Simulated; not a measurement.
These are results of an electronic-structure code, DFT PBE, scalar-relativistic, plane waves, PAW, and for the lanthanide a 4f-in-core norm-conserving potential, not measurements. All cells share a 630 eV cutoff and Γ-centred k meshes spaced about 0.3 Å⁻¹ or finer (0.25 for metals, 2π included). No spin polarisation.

These are static total energies at zero pressure.

Compare these two cells of DySb2S3, each relaxed at this level.

A.

```
Dy Sb S
1.0
     3.46478   -4.33170    0.00000
     3.46478    4.33170    0.00000
     0.00000    0.00000    5.55672
Dy Sb S
1 2 3
Direct
  0.50000 0.50000 0.00000
  0.00000 0.50000 0.50000
  0.50000 0.00000 0.50000
  0.50000 0.50000 0.50000
  0.50000 0.00000 0.00000
  0.00000 0.50000 0.00000
```

B.

```
Dy Sb S
1.0
     1.80057   -9.16096    0.00000
     1.80057    9.16096    0.00000
     0.00000    0.00000    4.15831
Dy Sb S
1 2 3
Direct
  0.00000 0.00000 0.00000
  0.17509 0.82491 0.50000
  0.82491 0.17509 0.50000
  0.50000 0.50000 0.50000
  0.35929 0.64071 0.00000
  0.64071 0.35929 0.00000
```

**Question.** Which form is favoured at zero pressure, and by what margin per atom?

**Answer.** B is lower, by 32 meV/atom. A has space group Cmmm (No. 65), 27.8 Å³/atom and no gap on its mesh; B has space group Cmmm (No. 65), 22.9 Å³/atom and no gap. Counting S or Sb atoms around Dy (for each partner element, those within 1.25 times its shortest distance or 1.15 times the sum of covalent radii, where it is the nearest in units of that sum or under 1.3; a plus sign parts groups by distance over the sum of covalent radii), A has Dy 6+8 and B has Dy 4+8. The denser one is the lower, and pressure would at first widen the difference. In A, Dy is surrounded by 6 S at 2.77–2.78 Å and 8 Sb at 3.93 Å; around Sb lie 4 S at 2.77–2.78 Å; around S on a site of symmetry mmm lie 4 Sb at 2.77 Å and 2 Dy at 2.78 Å; 1 more site not described. In B, Dy is surrounded by 4 S at 2.75 Å, 4 S at 3.14 Å, 2 Dy at 3.60 Å and 4 Sb at 3.82 Å; Sb is surrounded by 4 S at 2.82 Å; S on a site of symmetry mmm has 4 Dy at 2.75 Å; 1 more site not described. Both come from trial cells of a structure search.

These runs have no spin–orbit coupling, which can matter for Sb. In Cmmm at 27.8 Å³/atom, Cmmm at 22.9 Å³/atom an odd number of valence electrons (the lanthanide is held trivalent, its 4f shell in the core) allows no gap without spin; another valence of the lanthanide, a larger cell or a magnetic state could open one. Cells relaxed within their symmetry can be saddle points.

The lanthanide is trivalent by construction, without f bands, f moments or other valences.

Timing: of two of the runs behind this (PBE cell relaxation; inputs of 6 atoms), the shorter needed 2.6 min of wall time and the longer 9.1 min, on one thread of Arm Neoverse V2. Launch command: `dft run input.yaml --threads 1 --pin off --max-ram 2816MiB --backend cpu --events-out ev --progress --plain --runs-dir out`. The hosts were shared with other jobs. The program was a development build.
